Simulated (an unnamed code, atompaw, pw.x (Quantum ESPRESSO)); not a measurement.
## Equation-of-state test of one PAW (atompaw) potential (B)

* Element: boron
* Generator: atompaw 4.2.0.5
* Type: PAW
* Functional: LDA (PW92)
* Relativity: scalar-relativistic
* Frozen core: [He]
* Valence charge: 3
* Reference configuration: 2s2 2p1
* Partial waves: 2s (bound): rc 1.50 bohr; 2s channel at 2.55 Ry: rc 3.00 bohr; 2p (bound): rc 3.00 bohr; 2p channel at 0.05 Ry: rc 3.00 bohr; 3d channel at 0.3 Ry: rc 3.00 bohr
* Local potential: bessel scheme, radius 2.80 bohr
* Core correction: smooth core density matched at 1.95 bohr
* Augmentation charge: besselshape compensation charge, radius 2.65 bohr; PAW radius 3.00 bohr; waves and projectors: modrrkj vanderbiltortho

Atomic tests: cutoffs needed: 6 Ry and 18 Ry (the cutoffs (Ry, on a coarse ladder) from which the occupation-weighted sum of valence levels, in a spherical-Bessel basis at the reference potential, stays within 10 and 1 mRy of its value at 400 Ry); ghost test: no extra level below or beside the all-electron valence levels (s, p, d, f tested) (spherical-Bessel basis up to 400 Ry, 20 bohr box); lowest eigenvalue of the overlap operator: 0.06 (p channel).

Crystal test: sc B in pw.x 7.5, no spin, 17³ k-points, Fermi–Dirac smearing 0.01 Ry, cutoffs 40/400 Ry. The lattice is a test structure that the element need not adopt, and mesh and smearing are coarse.

pw.x input:

```
&control
  calculation='scf', prefix='x', pseudo_dir='./', outdir='./tmp', tstress=.true., disk_io='low'
/
&system
  ibrav=0, nat=1, ntyp=1, ecutwfc=40, ecutrho=400, nbnd=8,
  occupations='smearing', smearing='fd', degauss=0.01
/
&electrons
  conv_thr=1e-09, mixing_beta=0.4, electron_maxstep=70
/
ATOMIC_SPECIES
B 1.0 B.UPF
CELL_PARAMETERS angstrom
  1.86807221 0.00000000 0.00000000
  0.00000000 1.86807221 0.00000000
  0.00000000 0.00000000 1.86807221
ATOMIC_POSITIONS crystal
B 0.0000 0.0000 0.0000
K_POINTS automatic
17 17 17 0 0 0
```

```bash
pw.x < B.scf.in > B.scf.out
```

**Question.** How does the run end?

**Answer.** Failed (cdiaghg: S matrix not positive definite). The largest radius (3.00 bohr) exceeds half the bond length (1.77 bohr), so the spheres overlap, which is one possible source of error among others. The log shows:

```
Message from routine setup:
     using ibrav=0 with symmetry is DISCOURAGED, use correct ibrav instead
     lattice parameter (alat)  =       3.5301  a.u.
     unit-cell volume          =      43.9924 (a.u.)^3
     number of electrons       =         3.00
     number of Kohn-Sham states=            8
     kinetic-energy cutoff     =      40.0000  Ry
     charge density cutoff     =     400.0000  Ry
     scf convergence threshold =      1.0E-09
     Exchange-correlation= SLA PW NOGX NOGC
     number of k points=   165  Fermi-Dirac smearing, width (Ry)=  0.0100
     iteration #  1     ecut=    40.00 Ry     beta= 0.40
     Error in routine cdiaghg (25):
     S matrix not positive definite
```
